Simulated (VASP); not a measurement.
# CoO: Hubbard U by linear response

CoO, P3m1 (no. 156), 16 atoms in the cell. PBE, linear-response Hubbard U; PAW potentials Co, O (PBE set).

Shifted element: Co; Shifted shell (l): 2; Cell repeated: 2 × 2 × 1; Shifts (eV): -0.2, 0.2; Shifts on single spins too: yes.

## Input

INCAR.step1:
```
SYSTEM = CoO
  PREC = Accurate
  ENCUT = 450
  EDIFF = 1E-7
  NELM = 200
  ALGO = Normal
  ISMEAR = 0
  SIGMA = 0.05
  LREAL = .False.
  LASPH = .True.
  LMAXMIX = 4
  LORBIT = 11
  LWAVE = .True.
  LCHARG = .True.
  GGA = PE
  ISPIN = 2
  MAGMOM = 3 3 3 3 -3 -3 -3 -3 0 0 0 0 0 0 0 0
  AMIX = 0.2
  BMIX = 1E-4
  AMIX_MAG = 0.8
  BMIX_MAG = 1E-4
```

INCAR.step2, as INCAR.step1 but for:
```
- LWAVE = .True.
- LCHARG = .True.
+ LWAVE = .False.
+ LCHARG = .False.
+ LDAU = .True.
+ LDAUTYPE = 3
+ LDAUL = 2 -1 -1
+ LDAUU = -0.2 0 0
+ LDAUJ = -0.2 0 0
+ LDAUPRINT = 1
+ ISTART = 1
+ ICHARG = 11
```

INCAR.step3, as INCAR.step2 but for:
```
- ICHARG = 11
+ ICHARG = 1
```

INCAR.step4, as INCAR.step3 but for:
```
- LDAUU = -0.2 0 0
- LDAUJ = -0.2 0 0
- ICHARG = 1
+ LDAUU = 0.2 0 0
+ LDAUJ = 0.2 0 0
+ ICHARG = 11
```

INCAR.step5, as INCAR.step4 but for:
```
- ICHARG = 11
+ ICHARG = 1
```

INCAR.step6, as INCAR.step5 but for:
```
- LDAUU = 0.2 0 0
- LDAUJ = 0.2 0 0
- ICHARG = 1
+ LDAUU = -0.2 0 0
+ LDAUJ = 0 0 0
+ ICHARG = 11
```

INCAR.step7, as INCAR.step6 but for:
```
- ICHARG = 11
+ ICHARG = 1
```

INCAR.step8, as INCAR.step7 but for:
```
- LDAUU = -0.2 0 0
- ICHARG = 1
+ LDAUU = 0.2 0 0
+ ICHARG = 11
```

INCAR.step9, as INCAR.step8 but for:
```
- ICHARG = 11
+ ICHARG = 1
```

INCAR.step10, as INCAR.step9 but for:
```
- LDAUU = 0.2 0 0
- LDAUJ = 0 0 0
- ICHARG = 1
+ LDAUU = 0 0 0
+ LDAUJ = -0.2 0 0
+ ICHARG = 11
```

INCAR.step11, as INCAR.step10 but for:
```
- ICHARG = 11
+ ICHARG = 1
```

INCAR.step12, as INCAR.step11 but for:
```
- LDAUJ = -0.2 0 0
- ICHARG = 1
+ LDAUJ = 0.2 0 0
+ ICHARG = 11
```

INCAR.step13, as INCAR.step12 but for:
```
- ICHARG = 11
+ ICHARG = 1
```

KPOINTS:
```
k-points
0
Gamma
  3 3 4
```

POSCAR:
```
CoO
1.0
    6.3952914870      0.0000000000      0.0000000000
   -3.1976457436      5.5384848924      0.0000000000
    0.0000000000      0.0000000000      5.2287097100
Co Co O
1 7 8
Direct
    0.1666666666      0.3333333334      0.5033624100
    0.1666666666      0.8333333333      0.5033624100
    0.6666666666      0.3333333334      0.5033624100
    0.6666666666      0.8333333333      0.5033624100
    0.0000000000      0.0000000000      0.0034741400
    0.0000000000      0.5000000000      0.0034741400
    0.5000000000      0.0000000000      0.0034741400
    0.5000000000      0.5000000000      0.0034741400
    0.1666666666      0.3333333334      0.8715556000
    0.1666666666      0.8333333333      0.8715556000
    0.6666666666      0.3333333334      0.8715556000
    0.6666666666      0.8333333333      0.8715556000
    0.0000000000      0.0000000000      0.3716088500
    0.0000000000      0.5000000000      0.3716088500
    0.5000000000      0.0000000000      0.3716088500
    0.5000000000      0.5000000000      0.3716088500
```

Commands (each step's output is kept before the next begins):
```
cat potpaw_PBE.64/Co/POTCAR potpaw_PBE.64/Co/POTCAR potpaw_PBE.64/O/POTCAR > POTCAR
cp INCAR.step1 INCAR
mpirun -np 4 vasp_std > vasp.out
cp CHGCAR CHGCAR.0
cp WAVECAR WAVECAR.0
cp INCAR.step2 INCAR
mpirun -np 4 vasp_std > vasp.out
cp CHGCAR.0 CHGCAR
cp WAVECAR.0 WAVECAR
cp INCAR.step3 INCAR
mpirun -np 4 vasp_std > vasp.out
cp CHGCAR.0 CHGCAR
cp WAVECAR.0 WAVECAR
cp INCAR.step4 INCAR
mpirun -np 4 vasp_std > vasp.out
cp CHGCAR.0 CHGCAR
cp WAVECAR.0 WAVECAR
cp INCAR.step5 INCAR
mpirun -np 4 vasp_std > vasp.out
cp CHGCAR.0 CHGCAR
cp WAVECAR.0 WAVECAR
cp INCAR.step6 INCAR
mpirun -np 4 vasp_std > vasp.out
cp CHGCAR.0 CHGCAR
cp WAVECAR.0 WAVECAR
cp INCAR.step7 INCAR
mpirun -np 4 vasp_std > vasp.out
cp CHGCAR.0 CHGCAR
cp WAVECAR.0 WAVECAR
cp INCAR.step8 INCAR
mpirun -np 4 vasp_std > vasp.out
cp CHGCAR.0 CHGCAR
cp WAVECAR.0 WAVECAR
cp INCAR.step9 INCAR
mpirun -np 4 vasp_std > vasp.out
cp CHGCAR.0 CHGCAR
cp WAVECAR.0 WAVECAR
cp INCAR.step10 INCAR
mpirun -np 4 vasp_std > vasp.out
cp CHGCAR.0 CHGCAR
cp WAVECAR.0 WAVECAR
cp INCAR.step11 INCAR
mpirun -np 4 vasp_std > vasp.out
cp CHGCAR.0 CHGCAR
cp WAVECAR.0 WAVECAR
cp INCAR.step12 INCAR
mpirun -np 4 vasp_std > vasp.out
cp CHGCAR.0 CHGCAR
cp WAVECAR.0 WAVECAR
cp INCAR.step13 INCAR
mpirun -np 4 vasp_std > vasp.out
```

## Result

- U (eV): 5.5
- U from spin-resolved response (eV): 5.4
- J from spin-resolved response (eV): 0.4
- Bare response (electrons/eV): 0.700
- Relaxed response (electrons/eV): 0.145

Electrons in the shifted shell, density kept fixed:

| Shift (eV) | Electrons |
|---|---|
| -0.20 | 7.071 |
| 0.00 | 7.214 |
| 0.20 | 7.351 |

Electrons in the shifted shell, density relaxed:

| Shift (eV) | Electrons |
|---|---|
| -0.20 | 7.185 |
| 0.00 | 7.214 |
| 0.20 | 7.243 |

Limits: this is another structure than the stable one of the compound; the slopes are limited by the printed digits (0.001 electrons) and by how far each density was converged; images of the shifted atom lie 5.2 Å apart, and larger cells weren't run; one step of the last printed digit moves U by about 0.1 eV.

VASP 6.6.1 took 703 s on 4 cores (Intel Xeon Platinum 8259CL @ 2.50GHz (Skylake/Cascade Lake)), a shared host.
